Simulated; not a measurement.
Input, command and steps of a relaxation.

```yaml
crystal:
  lattice:
    - [0.0, 4.1949996361, 4.1949996361]
    - [4.1949996361, 0.0, 4.1949996361]
    - [4.1949996361, 4.1949996361, 0.0]
  atoms:
    - { symbol: K, position: [0.5, 0.5, 0.5] }
    - { symbol: K, position: [0.25, 0.25, 0.25] }
    - { symbol: K, position: [0.75, 0.75, 0.75] }
    - { symbol: Sc, position: [0.0, 0.0, 0.0] }
basis:
  ecutwfc: 500
kpoints:
  mp_grid: { grid: [4, 4, 4] }
hamiltonian:
  xc: r2scan
scf:
  occupations: { method: gaussian, width: 0.1 }
  lower_state_search: "off"
output:
  forces: true
  stress: true
  eigenvalues: true
relax:
  adjacent_minimum: "off"
  f_tol: 0.04
  max_steps: 70
  cell: { stress_tol: 0.4 }
```

```bash
dft run input.yaml --threads 1 --pin off --max-ram 2560MiB --backend cpu --events-out ev --progress --plain --runs-dir out
```

Level of theory: DFT r2SCAN, scalar-relativistic, plane waves, PAW.

Of 5 frames 5 are shown, positions in Å and forces in eV/Å; the SCF threshold varies from step to step. Steps run on the plane waves of an earlier cell, with a Pulay correction in the pressure. The basis is chosen afresh for the last frame, the zero of the energies, and at times for earlier ones too; energy and pressure step there, also at an unchanged geometry. Here that happened at step 5 (-3 meV/atom, 0.0 GPa); the frames before carry an error of that size.

```xyz
4
Lattice="0.0000 4.1950 4.1950 4.1950 0.0000 4.1950 4.1950 4.1950 0.0000" Properties=species:S:1:pos:R:3:forces:R:3 pbc="T T T" step=1 free_energy_over_end_meV_per_atom=254.45 pressure_GPa=6.01
K     4.1950    4.1950    4.1950    0.0000    0.0000    0.0000
K     2.0975    2.0975    2.0975    0.0000    0.0000    0.0000
K     6.2925    6.2925    6.2925    0.0000    0.0000    0.0000
Sc    0.0000    0.0000    0.0000    0.0000    0.0000    0.0000
4
Lattice="0.0000 4.4000 4.4000 4.4000 0.0000 4.4000 4.4000 4.4000 0.0000" Properties=species:S:1:pos:R:3:forces:R:3 pbc="T T T" step=2 free_energy_over_end_meV_per_atom=99.02 pressure_GPa=3.05
K     4.4000    4.4000    4.4000    0.0000    0.0000    0.0000
K     2.2000    2.2000    2.2000    0.0000    0.0000    0.0000
K     6.6000    6.6000    6.6000    0.0000    0.0000    0.0000
Sc    0.0000    0.0000    0.0000    0.0000    0.0000    0.0000
4
Lattice="0.0000 4.6028 4.6028 4.6028 0.0000 4.6028 4.6028 4.6028 0.0000" Properties=species:S:1:pos:R:3:forces:R:3 pbc="T T T" step=3 free_energy_over_end_meV_per_atom=22.32 pressure_GPa=1.15
K     4.6028    4.6028    4.6028    0.0000    0.0000    0.0000
K     2.3014    2.3014    2.3014    0.0000    0.0000    0.0000
K     6.9042    6.9042    6.9042    0.0000    0.0000    0.0000
Sc    0.0000    0.0000    0.0000    0.0000    0.0000    0.0000
4
Lattice="0.0000 4.7458 4.7458 4.7458 0.0000 4.7458 4.7458 4.7458 0.0000" Properties=species:S:1:pos:R:3:forces:R:3 pbc="T T T" step=4 free_energy_over_end_meV_per_atom=2.84 pressure_GPa=0.27
K     4.7458    4.7458    4.7458    0.0000    0.0000    0.0000
K     2.3729    2.3729    2.3729    0.0000    0.0000    0.0000
K     7.1187    7.1187    7.1187    0.0000    0.0000    0.0000
Sc    0.0000    0.0000    0.0000    0.0000    0.0000    0.0000
4
Lattice="0.0000 4.7458 4.7458 4.7458 0.0000 4.7458 4.7458 4.7458 0.0000" Properties=species:S:1:pos:R:3:forces:R:3 pbc="T T T" step=5 free_energy_over_end_meV_per_atom=0.00 pressure_GPa=0.28
K     4.7458    4.7458    4.7458    0.0000    0.0000    0.0000
K     2.3729    2.3729    2.3729    0.0000    0.0000    0.0000
K     7.1187    7.1187    7.1187    0.0000    0.0000    0.0000
Sc    0.0000    0.0000    0.0000    0.0000    0.0000    0.0000
```

The start puts this composition into another compound's structure type, which needn't suit it. The cell swells from 36.9 to 53.4 Å³ an atom, so the end can be far from any stable crystal. At the end the space group is Fm-3m (tolerance 0.05 Å).

It took 42 s on 1 thread of Intel(R) Xeon(R) 6975P-C (Granite Rapids) (shared host), peak memory 0.98 GiB.

The k mesh is coarse. Spin polarisation was left out, and a magnetic state may lie lower.